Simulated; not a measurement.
All cells: G0W0@PBE, plasmon-pole screening, hard PAW set made for 700 eV; response cutoff 200 eV, empty bands to 200 eV, primitive cells on a 4×4×4 mesh, the pole fitted at a frequency of each cell's own, no spin-orbit coupling. Band edges are those of the mesh. The mesh is coarse, the sums aren't at the basis limit and many cells are compressed or hypothetical, so the values aren't those of the ambient crystals.

Problem. Order these cells by the G0W0 gap between the Kohn-Sham band edges, smallest first.
A. CaS (Fm-3m), 2 atoms, 20.7 Å³ an atom
B. SnO2 (Fm-3m), 3 atoms, 9.6 Å³ an atom
C. carbon (Fd-3m), 2 atoms, 5.7 Å³ an atom

Solution. B (2.89 eV), A (3.70 eV), C (5.82 eV).

Model cells at fixed atoms, which needn't be the relaxed known crystals.
